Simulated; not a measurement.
Method: DFT PBE, scalar-relativistic, plane waves, PAW. All cells share a 420 eV cutoff and Γ-centred k meshes spaced about 0.3 Å⁻¹ or finer (0.25 for metals, 2π included). No spin polarisation.

These are static total energies at zero pressure.

Two relaxed structures of Zn6O:

A.

```xyz
7
Lattice="2.6223 1.5140 4.2240 -2.6223 1.5140 4.2240 0.0000 -3.0279 4.2240" Properties=species:S:1:pos:R:3 pbc="T T T"
Zn    0.0000    0.0000   10.7023
Zn    0.0000    0.0000    1.9696
Zn    0.0000    1.5140    4.2240
Zn   -1.3111   -0.7570    4.2240
Zn    1.3111   -0.7570    4.2240
Zn    0.0000    0.0000    6.3359
O     0.0000    0.0000    0.0000
```

B.

```xyz
7
Lattice="-3.4582 3.4582 2.4737 3.4582 -3.4582 2.4737 3.4582 3.4582 -2.4737" Properties=species:S:1:pos:R:3 pbc="T T T"
Zn    0.0000    3.4582    1.2368
Zn    3.4582    0.0000    1.2368
Zn    1.4181    1.4181    2.4737
Zn    2.0402    2.0402    0.0000
Zn   -1.4181    1.4181    2.4737
Zn    1.4181   -1.4181    2.4737
O     0.0000    0.0000    2.4737
```

Task: Which is lower in energy, and by how much?

Result: B is lower, by 54 meV/atom. A has space group R-3m (No. 166), 14.4 Å³/atom and no gap on its mesh; B has space group I4/mmm (No. 139), 16.9 Å³/atom and no gap. Counting Zn atoms around O (those within 1.25 times the shortest such distance or 1.15 times the sum of covalent radii, 1.27 where that leaves under three), A has O 2 and B has O 4. The lower one is the more open, so pressure narrows the difference. Both come from trial cells of a structure search, whose lowest cell (R3m, 14.7 Å³/atom) lies 92 meV/atom below the lower of the two.

Trial moments fell under 0.15 μB along the way in R-3m and I4/mmm; another start might hold them. With atoms moved at random, B ended within 5 meV/atom of its own energy, in a cell of lower symmetry. Other cells relaxed within their symmetry can be saddle points. Some types were kept out of the candidates beforehand, so the set may lack a known form.

Wall-clock times with 7 atoms in the input, where recorded: PBE single point (4 runs), 24 to 42 s each; PBE cell relaxation (3 runs), 69 s to 9.9 min each. They ran on one thread of Arm Neoverse V2 or Intel Xeon 6975P-C (Granite Rapids). Launch command: `dft run input.yaml --threads 1 --pin off --max-ram 2560MiB --backend cpu --events-out ev --progress --plain --runs-dir out`. Each time covers all that its run computed. The hosts were shared, so the times are rough. The program was a development build.
